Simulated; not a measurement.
All numbers below come from DFT PBE, scalar-relativistic, plane waves, PAW. All cells share a 420 eV cutoff and Γ-centred k meshes spaced about 0.3 Å⁻¹ or finer (0.25 for metals, 2π included). No spin polarisation.

Relaxed forms of MgCd₂S₃:

Cell 1. Space group Cmc2_1 (No. 36), orthorhombic, a = 12.425 Å, b = 7.172 Å, c = 6.731 Å. Mg is surrounded by 4 S at 2.46–2.47 Å; Cd is surrounded by 4 S at 2.56–2.57 Å; S on a site of symmetry 1 has 1 Mg at 2.46 Å and 3 Cd at 2.56–2.57 Å; S on a site of symmetry m has 2 Mg at 2.47 Å and 2 Cd at 2.57 Å.

Cell 2. Space group P-3m1 (No. 164), trigonal, a = 3.827 Å, c = 9.381 Å. Around Mg lie 6 S at 2.65 Å; Cd has 6 S at 2.73–2.74 Å; S on a site of symmetry 3m is surrounded by 3 Mg at 2.65 Å and 3 Cd at 2.74 Å; S on a site of symmetry -3m is surrounded by 6 Cd at 2.73 Å.

Cell 3. Space group P3m1 (No. 156), trigonal, a = 4.140 Å, c = 10.118 Å. Mg has 4 S at 2.46–2.50 Å; Cd on its first site is surrounded by 4 S at 2.55–2.56 Å; Cd on its second site has 4 S at 2.55–2.57 Å; S on its first site has 1 Mg at 2.46 Å and 3 Cd at 2.55 Å; 2 more sites not described.

Their energies and Kohn–Sham gaps, in order of energy:

| row | ΔE (meV/atom) | gap on mesh (eV) |
| --- | --- | --- |
| a | 0 | 1.83 |
| b | 7 | 1.53 |
| c | 102 | 0.92 |

**Question.** Which row belongs to which cell?

**Answer.** Row a is cell 1, row b is cell 3, row c is cell 2. Counting S atoms around Cd and Mg (those within 1.25 times the shortest such distance or 1.15 times the sum of covalent radii, 1.27 where that leaves under three): cell 1 (Cmc2_1, 25.0 Å³/atom) has Mg 4, Cd 4; cell 2 (P-3m1, 19.8 Å³/atom) has Mg 6, Cd 6; cell 3 (P3m1, 25.0 Å³/atom) has Mg 4, Cd 4.

Gaps are read on each cell's k mesh and can be smaller between its points; Kohn–Sham gaps at this level usually fall short of measured ones. With atoms moved at random, cell 1 came back. Cell 2 and cell 3 had no clear such test and can be saddle points.

Timing: 3 of the runs behind this (PBE cell relaxation; inputs of 6 to 12 atoms) needed 99 s to 8.2 min of wall time each, on one thread of AMD EPYC (Zen 3). Launch command: `dft run input.yaml --threads 1 --pin off --max-ram 2560MiB --backend cpu --events-out ev --progress --plain --runs-dir out`. The hosts were shared with other jobs. The program was a development build.
